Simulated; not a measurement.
Single points with r2SCAN, PAW, spin-restricted, at the geometries given.

Task: Rank them by formation energy per atom at these unrelaxed geometries, against the elements' usual phases, most negative first.
A.
ZrCl (500 eV, 10×10×10 mesh on the cell that ran, as a rule the primitive one, fermi-dirac 0.1 eV)
```
Zr Cl
1.0
     3.39027    0.00000    0.00000
    -1.69513    2.93606    0.00000
    -1.69513    0.97869    9.05561
Zr Cl
2 2
Cartesian
  -1.6951 2.9361 5.6833
  1.6951 0.9787 3.3723
  0.0000 1.9574 1.5856
  0.0000 1.9574 7.4700
```
B.
CaMg2As2 (500 eV, 7×7×4 mesh on the cell that ran, as a rule the primitive one, fermi-dirac 0.1 eV)
```cif
data_structure
_symmetry_space_group_name_H-M 'P-3m1'
_symmetry_Int_Tables_number 164
_cell_length_a 4.4608
_cell_length_b 4.4608
_cell_length_c 7.4316
_cell_angle_alpha 90.000
_cell_angle_beta 90.000
_cell_angle_gamma 120.000
_cell_volume 128.07
loop_
_atom_site_label
_atom_site_type_symbol
_atom_site_symmetry_multiplicity
_atom_site_Wyckoff_symbol
_atom_site_fract_x
_atom_site_fract_y
_atom_site_fract_z
_atom_site_occupancy
Mg1 Mg 2 d 0.33333 0.66667 0.62860 1
As1 As 2 d 0.33333 0.66667 0.25710 1
Ca1 Ca 1 a 0.00000 0.00000 0.00000 1
```
C.
Rb2SeBr6 (500 eV, 4×4×4 mesh on the cell that ran, as a rule the primitive one, fermi-dirac 0.1 eV)
```
Se Rb Br
1.0
     0.00000    5.30282    5.30282
     5.30282    0.00000    5.30282
     5.30282    5.30282    0.00000
Se Rb Br
1 2 6
Direct
  0.00000 0.00000 0.00000
  0.25000 0.25000 0.25000
  0.75000 0.75000 0.75000
  0.76500 0.23500 0.23500
  0.23500 0.76500 0.23500
  0.23500 0.76500 0.76500
  0.76500 0.23500 0.76500
  0.23500 0.23500 0.76500
  0.76500 0.76500 0.23500
```

Result: A (-1.53 eV), B (-1.10 eV), C (-1.02 eV).

Origins: Rb2SeBr6, a known structure type with other elements, at an estimated volume; CaMg2As2, a known structure type with other elements, at an estimated volume; ZrCl, a known structure type with other elements, at an estimated volume.

Cost: 3 timed runs behind this (inputs of 4 to 9 atoms) needed 88 s to 2.6 min of wall time each, on one thread (processor not recorded). The program was a development build.
